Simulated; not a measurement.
**What DFT gives for Cs₂Ga₁₃**

```xyz
15
Lattice="6.4155 0.0617 0.1287 -3.1543 5.7204 -0.0578 -3.0017 1.8973 9.6321" Properties=species:S:1:pos:R:3 pbc="T T T"
Ga    0.3603    3.6190    3.5416
Ga   -1.7890    4.9812    2.4321
Ga    0.0822    1.6546    2.2518
Ga    2.0017    5.0627    2.4022
Ga    1.8696    2.7316    7.6414
Ga   -1.7522    2.6405    7.5156
Ga    0.4571    6.0703    7.2814
Ga    4.4347    1.3101    0.7764
Ga    3.1729    3.3305    0.7567
Ga    2.0902    1.1861    0.3535
Ga   -4.1415    6.5624    9.0354
Ga   -1.6502    6.4249    9.1593
Ga   -3.1121    4.3065    9.0064
Cs    3.3316    1.9774    4.1081
Cs   -3.0095    5.7747    5.4440
```

The numbers come from plane-wave PAW DFT: PBEsol, no spin polarisation, 420 eV, 3×3×2 (shifted by 0.5, 0.5, 0 steps) k points, fermi-dirac occupations (width 0.1 eV). Nothing was relaxed.

Q: How is the charge shared?

A: Bader charges in e: Cs +0.61, Ga -0.16 to -0.03. In the mean Cs gives up most and Ga takes most.

Q: Is there a gap?

A: It is a metal, with about 5.9 states/eV a cell as the mean within 0.25 eV of the Fermi level, mostly Ga p (75 %) and Ga s (18 %).

Q: What is the formation energy?

A: 0.09 eV an atom against the elements' usual phases (free molecules for gases, crystals otherwise, with no correction for O₂ or N₂), so at this geometry it isn't bound against them. Relaxing would lower it.

Q: Where is the largest force?

A: The largest is on Ga8: 2.18 eV/Å, components (1.79, -1.19, 0.34). It makes 154° with the line to a nearest neighbour, Ga9 at 2.38 Å, pointing away from it.

Origin: a cell with a point defect, so it need not be a known compound. Caveats: the k mesh is coarse if the cell is a metal; atoms or cell far from equilibrium.

Run time: the run behind this (15 atoms in its input) took 1.8 min of wall time on 2 threads (processor not recorded). The program was a development build.
